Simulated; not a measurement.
The calculation used DFT PBE, scalar-relativistic, plane waves, PAW. Settings: cutoff 420 eV, Γ-centred meshes spaced at most about 0.3 Å⁻¹, and about 0.25 Å⁻¹ or finer for metals (2π included), Gaussian smearing. No spin polarisation.

Each guess is relaxed in cell and atoms at zero pressure, on a coarse mesh first where it starts far from rest and then on a converged one. The steps can't lower the symmetry of the start, but it can rise. Energies are static (0 K, no zero-point motion).

Two unrelaxed guesses for CaF:

Guess 1.

```
Ca F
1.0
     0.00000    2.69165    2.69165
     2.69165    0.00000    2.69165
     2.69165    2.69165    0.00000
Ca F
1 1
Direct
  0.50000 0.50000 0.50000
  0.00000 0.00000 0.00000
```

Guess 2.

```
Ca F
1.0
     2.90099    0.00000    0.00000
     0.00000    2.90099    0.00000
     0.00000    0.00000    4.41922
Ca F
1 1
Direct
  0.00000 0.00000 0.50000
  0.00000 0.00000 0.00000
```

Question: Which guess leads to the lower structure, and by how much?

Answer: Guess 2 ends lower, by 160 meV/atom. Guess 1: Fm-3m at 19.5 Å³/atom → Fm-3m (rock salt type) at 18.7 Å³/atom; Guess 2: P4/mmm at 18.6 Å³/atom → P4/mmm at 34.6 Å³/atom. Counting F atoms around Ca (those within 1.25 times the shortest such distance or 1.15 times the sum of covalent radii), the end of guess 1 has Ca 6 and the end of guess 2 has Ca 2. End of guess 1. Conventional cell: a = 5.313 Å. Ca has 6 F at 2.66 Å; F has 6 Ca at 2.66 Å. End of guess 2. Conventional cell: a = 4.029 Å, c = 4.265 Å. Ca has 2 F at 2.13 Å; F is surrounded by 2 Ca at 2.13 Å.

Ends held by symmetry can be saddle points. Neither end is the lowest form computed: that has the litharge type, space group P4/nmm (No. 129) and lies 0.44 eV/atom below the better end. In P4/mmm, Fm-3m an odd number of electrons in the primitive cell allows no gap without spin; a larger cell or a magnetic state could open one. A magnetic state wasn't ruled out in cells without spin, among them P4/mmm, Fm-3m. Some candidate types were left out of the draw beforehand, so a known form may be missing.
